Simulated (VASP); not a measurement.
BP, 2 atoms in the cell. It takes space group Imm2 (No. 44, orthorhombic). Conventional cell: a = 3.150 Å, b = 3.265 Å, c = 4.537 Å, α = 90.00°, β = 90.00°, γ = 90.00°. B (site symmetry mm2) is surrounded by 4 P at 1.95 to 1.98 Å. P (site symmetry mm2) is surrounded by 4 B at 1.95 to 1.98 Å. The cell was built by a generator and needn't be a form met in nature. The cell isn't the ideal one: shear_xy strain +3.6%.

```yaml
Program: VASP 6.6.1
Task: single point
Functional: r2SCAN
Potentials_or_basis: VASP PAW PBE potentials, release 64 (B, P)
Cutoff: 520 eV
k_mesh: 10 × 10 × 10
Occupations: gaussian, width 0.01 eV
Spin: no spin polarisation
Dipole_correction: no
Further_INCAR_settings: ALGO = Normal; EDIFF = 1e-06; NBANDS = 11
```

Potentials or basis: VASP PAW PBE potentials, release 64 (B, P).

Run with:

```console
$ cat potpaw_PBE.64/B/POTCAR potpaw_PBE.64/P/POTCAR > POTCAR
$ cp INCAR.step1 INCAR
$ mpirun -np 1 vasp_std > vasp.out
$ cp INCAR.step2 INCAR
$ mpirun -np 1 vasp_std > vasp.out
```

Hardware: 1 thread of Intel(R) Xeon(R) 6975P-C (Granite Rapids) (shared host).

Problem. How long does it take, and how much memory?

Solution. Run time: 39 s on 1 thread of Intel(R) Xeon(R) 6975P-C (Granite Rapids) (shared host), peak memory 0.16 GiB. Counts: scf iterations 9, k points 171.
